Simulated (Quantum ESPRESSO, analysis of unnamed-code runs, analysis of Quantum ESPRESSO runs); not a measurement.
# Li on a Zn site in ZnO: charge-transition level against experiment (Quantum ESPRESSO), part 2 of 4

Aim: the charge-transition level of the Li on a Zn site in ZnO, to be set beside the measurement. Set-up: PBEsol, GBRV 1.5 PBEsol, 32-site cell, PBEsol lattice, k: the single point 1/4 1/4 1/4 then 2x2x2 shifted, started with the impurity moved along one bond, dielectric constants 3.7 and 8.5 (handbook). The model is a cell of 32 host atoms with 1 Zn taken out and 1 Li put in. The level is the Fermi energy at which two charge states have equal formation energy, after a correction for the images of the charge. A local or semilocal functional is the cheapest first rung.

Quantum ESPRESSO 7.5; PBEsol, GBRV 1.5 PBEsol, 32-site cell, PBEsol lattice, k: the single point 1/4 1/4 1/4 then 2x2x2 shifted, started with the impurity moved along one bond, dielectric constants 3.7 and 8.5 (handbook).

So far: Set-up; Relaxation, charge 0.

### Step 3. Single point, charge 0

The relaxed structure is kept, and the final numbers are taken at the final level and k-points.

This step: Quantum ESPRESSO plane-wave DFT, PBEsol, GBRV 1.5 PBEsol potentials; single point of a defect supercell.

pw.in reads:

```
&CONTROL
  calculation = 'scf'
  prefix = 'pwscf'
  outdir = './tmp'
  pseudo_dir = './pseudo'
  tprnfor = .true.
  disk_io = 'low'
/
&SYSTEM
  ibrav = 0
  nat = 32
  ntyp = 3
  ecutwfc = 45
  ecutrho = 360
  nbnd = 204
  occupations = 'smearing'
  smearing = 'fd'
  degauss = 0.00073499
  nspin = 2
  starting_magnetization(1) = 0.025
  starting_magnetization(2) = 0.0833
  starting_magnetization(3) = 0.1667
  tot_magnetization = 1
  nosym = .true.
/
&ELECTRONS
  conv_thr = 3d-08
  electron_maxstep = 100
  mixing_beta = 0.3
/
ATOMIC_SPECIES
Zn    65.3800 zn_pbesol_v1.uspp.F.UPF
O     15.9990 o_pbesol_v1.2.uspp.F.UPF
Li     6.9400 li_pbesol_v1.4.uspp.F.UPF
CELL_PARAMETERS angstrom
   6.4656034089    0.0000000000    0.0000000000
  -3.2328017045    5.5993768577    0.0000000000
   0.0000000000    0.0000000000   10.4195469435
ATOMIC_POSITIONS crystal
Zn     0.1669651957    0.3364858199    0.2541651260
Zn     0.3342140059    0.1650451442   -0.0010433444
[... 1 atom line left out ...]
O      0.1690901641    0.3331988789    0.4402362474
Zn     0.1683471243    0.3403962674    0.7458365998
Zn     0.3310288552    0.1642581893    0.4983192757
[... 2 atom lines left out ...]
Zn     0.1665687697    0.8335523047    0.2534116168
[... 2 atom lines left out ...]
O      0.1641194154    0.8348326854    0.4398204866
Zn     0.1681687948    0.8335009269    0.7465013965
Li     0.3330927655    0.6658326490    0.5034896296
O      0.3333393787    0.6689395583    0.6904239167
[... 9 atom lines left out ...]
Zn     0.6639272387    0.8339307937    0.2538336933
[... 2 atom lines left out ...]
O      0.6658361120    0.8299581947    0.4400951196
Zn     0.6615640549    0.8334483099    0.7462499977
[... 2 atom lines left out ...]
O      0.6685255985    0.8329051365    0.9385552670
K_POINTS automatic
2 2 2 1 1 1
```

pp_potential.in reads:

```
&INPUTPP
  prefix = 'pwscf'
  outdir = './tmp'
  filplot = 'potential.dat'
  plot_num = 11
/
&PLOT
  nfile = 1
  filepp(1) = 'potential.dat'
  iflag = 3
  output_format = 6
  fileout = 'potential.cube'
/
```

Launch:

```console
$ OMP_NUM_THREADS=1 mpirun -n 4 pw.x -nk 2 -in pw.in > pw.out
$ OMP_NUM_THREADS=1 mpirun -n 4 pp.x -in pp_potential.in > pp_potential.out
```

Output:

```text
[banner, memory and clock lines left out]
          URL

     bravais-lattice index     =            0
     lattice parameter (alat)  =      12.2182  a.u.
     unit-cell volume          =    2545.6236 (a.u.)^3
     number of atoms/cell      =           32
     number of atomic types    =            3
     number of electrons       =       399.00 (up: 200.00, down: 199.00)
     number of Kohn-Sham states=          204
     kinetic-energy cutoff     =      45.0000  Ry
     charge density cutoff     =     360.0000  Ry
     scf convergence threshold =      3.0E-08
     mixing beta               =       0.3000
     number of iterations used =            8  plain     mixing
     Exchange-correlation= SLA  PW   PSX  PSC
                           (   1   4  10   8   0   0   0)

     celldm(1)=  12.218220  celldm(2)=   0.000000  celldm(3)=   0.000000
     celldm(4)=   0.000000  celldm(5)=   0.000000  celldm(6)=   0.000000

     crystal axes: (cart. coord. in units of alat)
               a(1) = (   1.000000   0.000000   0.000000 )
               a(2) = (  -0.500000   0.866025   0.000000 )
               a(3) = (   0.000000   0.000000   1.611535 )

     reciprocal axes: (cart. coord. in units 2 pi/alat)
               b(1) = (  1.000000  0.577350 -0.000000 )
               b(2) = (  0.000000  1.154701  0.000000 )
               b(3) = (  0.000000 -0.000000  0.620526 )

     PseudoPot. # 1 for Zn read from file:
     zn_pbesol_v1.uspp.F.UPF
     Pseudo is Ultrasoft, Zval = 20.0
     Generated by new atomic code, or converted to UPF format
     Using radial grid of  943 points,  6 beta functions with:
                l(1) =   0
                l(2) =   0
                l(3) =   1
                l(4) =   1
                l(5) =   2
                l(6) =   2
     Q(r) pseudized with  8 coefficients,  rinner =    1.100   1.100   1.100
                                                       1.100   1.100

     PseudoPot. # 2 for O  read from file:
     o_pbesol_v1.2.uspp.F.UPF
     Pseudo is Ultrasoft + core correction, Zval =  6.0
     Generated by new atomic code, or converted to UPF format
     Using radial grid of  737 points,  5 beta functions with:
                l(1) =   0
                l(2) =   0
                l(3) =   1
                l(4) =   1
                l(5) =   2
     Q(r) pseudized with  8 coefficients,  rinner =    0.900   0.900   0.900
                                                       0.900   0.900

     PseudoPot. # 3 for Li read from file:
     li_pbesol_v1.4.uspp.F.UPF
     Pseudo is Ultrasoft, Zval =  3.0
     Generated by new atomic code, or converted to UPF format
     Using radial grid of  751 points,  5 beta functions with:
                l(1) =   0
                l(2) =   0
                l(3) =   0
                l(4) =   1
                l(5) =   1
     Q(r) pseudized with 10 coefficients,  rinner =    1.150   1.150   1.150

     atomic species   valence    mass     pseudopotential
     Zn               20.00    65.38000     Zn( 1.00)
     O                 6.00    15.99900     O ( 1.00)
     Li                3.00     6.94000     Li( 1.00)

     Starting magnetic structure
     atomic species   magnetization
     Zn              0.025
     O               0.083
     Li              0.167

     No symmetry found

   Cartesian axes

     site n.     atom                  positions (alat units)
         1        Zn     tau(   1) = (  -0.0012777   0.2914053   0.4095960  )
         2        Zn     tau(   2) = (   0.2516914   0.1429333  -0.0016814  )
         3        O      tau(   3) = (   0.2485220   0.1450404   0.3050334  )
         4        O      tau(   4) = (   0.0024907   0.2885587   0.7094562  )
         5        Zn     tau(   5) = (  -0.0018510   0.2947918   1.2019419  )
         6        Zn     tau(   6) = (   0.2488998   0.1422518   0.8030590  )
         7        O      tau(   7) = (   0.2497053   0.1456864   1.1113546  )
         8        O      tau(   8) = (   0.0017636   0.2875982   1.5122320  )
         9        Zn     tau(   9) = (  -0.2502074   0.7218775   0.4083817  )
        10        Zn     tau(  10) = (   0.0026464   0.5760865  -0.0035083  )
        11        O      tau(  11) = (  -0.0015852   0.5784692   0.3028504  )
        12        O      tau(  12) = (  -0.2532969   0.7229863   0.7087862  )
        13        Zn     tau(  13) = (  -0.2485817   0.7218330   1.2030132  )
        14        Li     tau(  14) = (   0.0001764   0.5766280   0.8113912  )
        15        O      tau(  15) = (  -0.0011304   0.5793187   1.1126424  )
        16        O      tau(  16) = (  -0.2489757   0.7211103   1.5127872  )
        17        Zn     tau(  17) = (   0.4986256   0.2897650   0.4030971  )
        18        Zn     tau(  18) = (   0.7534228   0.1429589  -0.0015010  )
        19        O      tau(  19) = (   0.7494498   0.1451440   0.3050736  )
        20        O      tau(  20) = (   0.5018568   0.2872309   0.7098547  )
        21        Zn     tau(  21) = (   0.4993915   0.2897845   1.2057191  )
        22        Zn     tau(  22) = (   0.7564431   0.1400559   0.8004900  )
        23        O      tau(  23) = (   0.7502720   0.1451027   1.1101473  )
        24        O      tau(  24) = (   0.5015936   0.2877156   1.5133685  )
[...]
Magnetic moment per site  (integrated on atomic sphere of radius R)
     atom   1 (R=0.123)  charge= 17.3003  magn=  0.0168
     atom   2 (R=0.123)  charge= 17.3044  magn=  0.0099
     atom   3 (R=0.123)  charge=  5.2824  magn=  0.0344
     atom   4 (R=0.123)  charge=  5.2761  magn=  0.0826
     atom   5 (R=0.123)  charge= 17.3026  magn=  0.0165
     atom   6 (R=0.123)  charge= 17.2986  magn=  0.0293
     atom   7 (R=0.123)  charge=  5.2893  magn=  0.0391
     atom   8 (R=0.123)  charge=  5.2892  magn=  0.0296
     atom   9 (R=0.123)  charge= 17.3008  magn=  0.0167
     atom  10 (R=0.123)  charge= 17.3034  magn=  0.0112
[...]
atom  28 (R=0.123)  charge=  5.2757  magn=  0.0831
     atom  29 (R=0.123)  charge= 17.3027  magn=  0.0165
     atom  30 (R=0.123)  charge= 17.2987  magn=  0.0295
     atom  31 (R=0.123)  charge=  5.2888  magn=  0.0393
     atom  32 (R=0.123)  charge=  5.2894  magn=  0.0296

     End of self-consistent calculation

 ------ SPIN UP ------------

          k = 0.2500 0.4330 0.1551 ( 12983 PWs)   bands (ev):

  -115.0173-115.0124-115.0106-114.9982-114.9964-114.9919-114.9370-114.9370
  -114.9159-114.9159-114.9149-114.9014-114.8943-114.8825-114.8807 -69.3751
   -69.3715 -69.3709 -69.3707 -69.3666 -69.3655 -69.3627 -69.3622 -69.3618
   -69.3579 -69.3562 -69.3523 -69.3508 -69.3497 -69.3491 -69.3479 -69.3437
   -69.3428 -69.2972 -69.2966 -69.2920 -69.2917 -69.2797 -69.2793 -69.2789
   -69.2783 -69.2774 -69.2716 -69.2707 -69.2700 -69.2609 -69.2581 -69.2570
   -69.2567 -69.2562 -69.2528 -69.2495 -69.2489 -69.2467 -69.2448 -69.2343
   -69.2336 -69.2326 -69.2144 -69.2123 -33.5693  -9.5527  -9.3660  -9.3260
    -9.2964  -9.1875  -9.1425  -9.1039  -9.0383  -9.0242  -8.9972  -8.9654
    -8.9444  -8.6261  -8.6081  -8.5082  -8.4519   2.0909   2.1049   2.1353
     2.1564   2.1777   2.1907   2.2593   2.3006   2.3260   2.3669   2.4369
     2.4503   2.4690   2.4844   2.5327   2.5736   2.6131   2.6260   2.6385
[...]
11.3362  12.2461  12.6746  12.7689

          k = 0.2500 0.4330-0.1551 ( 12983 PWs)   bands (ev):

  -115.0173-115.0124-115.0106-114.9982-114.9964-114.9919-114.9370-114.9370
  -114.9159-114.9159-114.9149-114.9014-114.8943-114.8825-114.8807 -69.3751
[...]
11.3365  12.2457  12.6748  12.7679

          k = 0.2500-0.1443 0.1551 ( 12972 PWs)   bands (ev):

  -115.0173-115.0124-115.0106-114.9982-114.9964-114.9919-114.9371-114.9370
  -114.9159-114.9159-114.9149-114.9014-114.8943-114.8825-114.8807 -69.3752
[...]
10.3500  11.5364  12.9402  13.0619

          k = 0.2500-0.1443-0.1551 ( 12972 PWs)   bands (ev):

  -115.0173-115.0124-115.0106-114.9982-114.9964-114.9919-114.9371-114.9370
  -114.9159-114.9159-114.9149-114.9014-114.8943-114.8825-114.8807 -69.3752
[...]
10.3502  11.5343  12.9460  13.0509

 ------ SPIN DOWN ----------

          k = 0.2500 0.4330 0.1551 ( 12983 PWs)   bands (ev):

  -114.9966-114.9935-114.9905-114.9817-114.9799-114.9733-114.9088-114.9088
  -114.8888-114.8880-114.8877-114.8689-114.8568-114.8341-114.8321 -69.3537
[...]
11.3731  12.2857  12.7022  12.7943

          k = 0.2500 0.4330-0.1551 ( 12983 PWs)   bands (ev):

  -114.9966-114.9935-114.9905-114.9817-114.9799-114.9733-114.9088-114.9088
  -114.8888-114.8880-114.8877-114.8689-114.8568-114.8341-114.8321 -69.3537
[...]
11.3733  12.2854  12.7024  12.7933

          k = 0.2500-0.1443 0.1551 ( 12972 PWs)   bands (ev):

  -114.9966-114.9935-114.9905-114.9817-114.9799-114.9733-114.9089-114.9088
  -114.8888-114.8880-114.8877-114.8689-114.8568-114.8341-114.8321 -69.3537
[...]
10.3781  11.5703  12.9694  13.0791

          k = 0.2500-0.1443-0.1551 ( 12972 PWs)   bands (ev):

  -114.9966-114.9935-114.9905-114.9817-114.9799-114.9733-114.9089-114.9088
  -114.8888-114.8880-114.8877-114.8689-114.8568-114.8341-114.8321 -69.3537
[...]
4.7604   4.8306   4.9348   4.9900   5.2236   5.3827   5.4955   5.6439
     5.8337   5.8644   5.9384   6.0970   6.2047   6.2898   6.4089   6.4978
     6.5543   6.6292   6.6925   6.7497   6.7810   6.9627   7.0043   7.0320
     7.1582   7.1636   7.1872   7.1970   7.2392   7.2728   7.3012   7.3211
     7.3731   7.5120   7.5556   7.6284   7.7874   7.9169   8.0580   8.1812
    10.3783  11.5683  12.9746  13.0689

     the spin up/dw Fermi energies are     9.1699    7.9934 ev

!    total energy              =   -7449.67926327 Ry
     estimated scf accuracy    <       0.00000001 Ry
     smearing contrib. (-TS)   =      -0.00001014 Ry
     internal energy E=F+TS    =   -7449.67925313 Ry

     The total energy is F=E-TS. E is the sum of the following terms:
     one-electron contribution =   -6217.44159106 Ry
     hartree contribution      =    3265.93482105 Ry
     xc contribution           =    -745.82594493 Ry
     ewald contribution        =   -3752.34653819 Ry

     total magnetization       =     1.00 Bohr mag/cell
     absolute magnetization    =     1.15 Bohr mag/cell

     convergence has been achieved in  16 iterations

     Forces acting on atoms (cartesian axes, Ry/au):

     atom    1 type  1   force =     0.00096364    0.00064546    0.00186552
     atom    2 type  1   force =    -0.00165932    0.00033730    0.00348876
     atom    3 type  2   force =     0.00108766    0.00051340   -0.00311275
     atom    4 type  2   force =    -0.00303996   -0.00227897    0.00057080
     atom    5 type  1   force =     0.00334001   -0.00050318    0.00114504
     atom    6 type  1   force =    -0.00176856   -0.00030796   -0.00180397
     atom    7 type  2   force =    -0.00172618    0.00131532   -0.00015004
     atom    8 type  2   force =     0.00019038   -0.00026271   -0.00259761
     atom    9 type  1   force =    -0.00078688    0.00061214    0.00440803
     atom   10 type  1   force =    -0.00243777    0.00144711    0.00293714
[...]
atom   28 type  2   force =     0.00005866    0.00456897    0.00010481
     atom   29 type  1   force =     0.00224087   -0.00277238    0.00060992
     atom   30 type  1   force =     0.00010098    0.00178161   -0.00204922
     atom   31 type  2   force =    -0.00213136    0.00048248    0.00047567
     atom   32 type  2   force =     0.00048567    0.00002888   -0.00220405

     Total force =     0.018250     Total SCF correction =     0.000496
```

Numbers from this step:

- total moment: 1.000 μB
- integral of the absolute spin density: 1.152 μB

(Continued in part 3 of 4.)

[Logs are printed without paths, hosts, clocks, repeated set-up lines and the standing remarks that a program may print on its own settings, such as how far it seeks lower states.]

[Hosts, paths, dates, database ids (printed as entryN), source tags and the programs' standing remarks are cut or masked in the printed files.]

[For some hosts the program warned that the k-mesh of the response run may be too coarse for force constants and the static dielectric constant; such warnings are not shown here.]
